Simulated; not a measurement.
Molecular dynamics on a 1×1×1 supercell (4 atoms) of CuRhO2 (3R delafossite), relaxed with r2SCAN. Forces come from PBEsol in a PAW code: Langevin thermostat and barostat (NPT), 800 K, steps of 2 fs. Spin polarisation is off, nuclei are classical, and the run is far too short for thermal averages. The structure comes from a prototype and may be hypothetical.

```yaml
crystal:
  lattice:
    - [1.5427501086, 0.8907071905, 5.6743005743]
    - [-1.5427501086, 0.8907071905, 5.6743005743]
    - [0.0, -1.781414381, 5.6743005743]
  atoms:
    - { symbol: Cu, position: [0.0, 0.0, 0.0] }
    - { symbol: Rh, position: [0.5, 0.5, 0.5] }
    - { symbol: O, position: [0.1072388962, 0.1072388962, 0.1072388962] }
    - { symbol: O, position: [0.8927611038, 0.8927611038, 0.8927611038] }
kpoints:
  mp_grid: { grid: [6, 6, 6] }
hamiltonian:
  xc: pbesol
scf:
  occupations: { method: fermi_dirac, width: 0.069 }
md:
  ensemble: npt_langevin
  temperature: 800
  timestep: 2.0
  n_steps: 30
  initial_velocities: maxwell_boltzmann
  seed: 7459
```

Command: `dft run input.yaml --threads 4 --pin off --max-ram 3686MiB --backend cpu --events-out ev --progress --plain --runs-dir out`. It took 3.1 min on 4 threads of Arm Neoverse N1 (shared host); peak host memory 0.52 GiB.

```tsv
step	t (fs)	T (K)	free energy F from step 0 (meV/atom)	kinetic energy (meV/atom)	pressure (GPa)	volume (Å³/atom)	largest force (eV/Å)
0	0	600	0.0	77.6	-2.55	11.70	0.19
1	2	589	1.4	76.2	-2.40	11.70	0.42
2	4	489	6.1	63.2	-2.26	11.70	0.80
3	6	482	13.1	62.4	-2.00	11.70	1.11
4	8	497	21.4	64.2	-1.79	11.71	1.34
5	10	524	31.6	67.7	-1.57	11.72	1.57
6	12	371	42.2	47.9	-1.56	11.73	1.78
7	14	410	50.6	53.0	-1.48	11.74	1.89
8	16	322	57.0	41.7	-1.60	11.75	1.93
9	18	299	61.3	38.6	-1.64	11.75	1.92
10	20	289	59.5	37.4	-1.93	11.75	1.79
11	22	415	51.4	53.6	-2.33	11.76	1.55
12	24	415	42.3	53.7	-3.05	11.77	1.36
13	26	571	34.1	73.9	-3.67	11.79	1.20
14	28	623	28.0	80.6	-4.34	11.81	1.01
15	30	641	25.5	82.9	-4.85	11.83	0.80
16	32	617	26.9	79.7	-5.18	11.85	0.87
17	34	672	31.2	86.8	-5.25	11.85	0.92
18	36	675	37.4	87.2	-5.23	11.86	1.01
19	38	697	45.9	90.1	-5.04	11.86	1.14
20	40	532	55.7	68.8	-4.92	11.86	1.22
21	42	505	65.9	65.3	-4.61	11.85	1.30
22	44	457	76.2	59.1	-4.40	11.85	1.44
23	46	497	85.1	64.3	-4.08	11.85	1.58
24	48	394	92.2	51.0	-3.87	11.84	1.69
25	50	429	97.4	55.5	-3.64	11.83	1.75
26	52	409	100.5	52.8	-3.57	11.83	1.73
27	54	501	101.8	64.8	-3.33	11.81	1.63
28	56	495	103.0	64.0	-3.14	11.79	1.52
29	58	571	103.2	73.8	-2.89	11.76	1.42
30	60	475	101.6	61.5	-2.96	11.74	1.33
```

The temperature starts at 600 K, is lowest at step 10 (289 K, 20 fs) and ends at 475 K. The thermostat hasn't had time to restore it. The atoms start on their lattice sites with kinetic energy alone, so much of it first passes into potential energy. The first value is 3/4 of the setting, since velocities are drawn without the motion of the centre of mass and T is counted over all atoms.

Positions (Å) and forces (eV/Å) at step 30:
```
cell (Å): 1.545 0.892 5.681; -1.545 0.892 5.681; 0.000 -1.784 5.681
Cu   0.227   0.152   0.047    -0.781  -0.551  -0.586
Rh  -0.141  -0.060   8.594     0.997  -0.065  -0.331
O    0.035   0.020   1.832    -1.019  -0.255   0.811
O   -0.170  -0.102  15.279     0.803   0.871   0.106
```
